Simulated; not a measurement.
**SrIr₂, a known structure type with other elements, at an estimated volume**

```yaml
crystal:
  lattice:
    - [0.00000, 5.14682, 0.00000]
    - [4.51920, -2.57341, 0.00000]
    - [0.00000, 0.00000, -5.10272]
  atoms:
    - { symbol: Sr, position: [0.22000, 0.00000, 0.75000] }
    - { symbol: Sr, position: [0.78000, 0.00000, 0.25000] }
    - { symbol: Ir, position: [0.88700, 0.33400, 0.75000] }
    - { symbol: Ir, position: [0.11300, 0.66600, 0.25000] }
    - { symbol: Ir, position: [0.44700, 0.33400, 0.25000] }
    - { symbol: Ir, position: [0.55300, 0.66600, 0.75000] }
```

Method: PBE, no spin polarisation; PAW, plane waves to 420 eV, 6×6×5 Γ-centred mesh, cold occupations (width 0.0366 eV), atoms fixed.

Formation energy: 0.83 eV an atom against the elements' usual phases (free molecules for gases, crystals otherwise, with no correction for O₂ or N₂), so at this geometry it isn't bound against them. Relaxing would lower it.
Electronic structure: It is a metal, with about 9.4 states/eV a cell as the mean within 0.25 eV of the Fermi level, mostly Ir d (89 %).
Forces: The largest is on Ir4 (and as large on other atoms): 1.83 eV/Å, components (-1.71, 0.65, 0.00). It makes 64° with the line to a nearest neighbour, Ir3 at 2.98 Å.
Charges: Bader charges in e: Sr +1.15, Ir -0.58. In the mean Sr gives up most and Ir takes most.
Contacts: Ir–Ir at 2.98 Å: least valence density 0.29 e/Å³ and ELF 0.35 there. Sr–Ir at 2.98 Å: least valence density 0.20 e/Å³ and ELF 0.11 there. Sr–Sr at 3.41 Å: least valence density 0.08 e/Å³ and ELF 0.04 there. These are pseudo-fields; inside the PAW spheres they differ from the all-electron ones.

Origin: a known structure type with other elements, at an estimated volume, so it need not be a known compound. Caveats: many states at the Fermi level without spin polarisation, so a magnetic state may lie lower; atoms or cell far from equilibrium.

The run behind this (6 atoms in its input) needed 54 s on one thread (processor not recorded). The program was a development build.
